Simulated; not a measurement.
AlAs: from a first guess to the relaxed wurtzite type

First guess:

```yaml
crystal:
  lattice:
    - [4.09573, 0.00000, 0.00000]
    - [-2.04786, 3.54700, 0.00000]
    - [0.00000, 0.00000, 6.67603]
  atoms:
    - { symbol: Al, position: [0.33333, 0.66667, 0.00000] }
    - { symbol: Al, position: [0.66667, 0.33333, 0.50000] }
    - { symbol: As, position: [0.33333, 0.66667, 0.37600] }
    - { symbol: As, position: [0.66667, 0.33333, 0.87600] }
```

All numbers below come from DFT, PBE, PAW with the program's default frozen-core files, scalar-relativistic.

Cell and atoms relax within the symmetry of the start on a 12×12×6 k mesh with 0.03 eV Fermi–Dirac smearing.

The start is built from a prototype, known or not as a phase of this compound; the cutoff is 420 eV.

Question: What is the pressure of the first guess?

Answer: -1.97 GPa.

Question: What does it relax to?

Answer: a = 4.042 Å, b = 4.042 Å, c = 6.643 Å, α = 90.00°, β = 90.00°, γ = 120.00° (conventional cell), 23.50 Å³ per atom:
Space group P6_3mc (No. 186). a = 4.042 Å, b = 4.042 Å, c = 6.643 Å, α = 90.00°, β = 90.00°, γ = 120.00°
```tsv
atom	site	symmetry	x	y	z
Al	2b	3m.	0.3333	0.6667	0.0007
As	2b	3m.	0.3333	0.6667	0.3753
```

Question: How much energy does the relaxation release?

Answer: 5 meV/atom.

Timing: the run behind this (4 atoms in its input) took 44 s of wall time on one thread of Arm Neoverse V2, with a peak memory of 0.41 GiB. Launch command: `dft run input.yaml --threads 1 --pin off --max-ram 3072MiB --backend cpu --events-out ev --progress --plain --runs-dir out`. The host was shared, so the time is rough. The program was a development build.
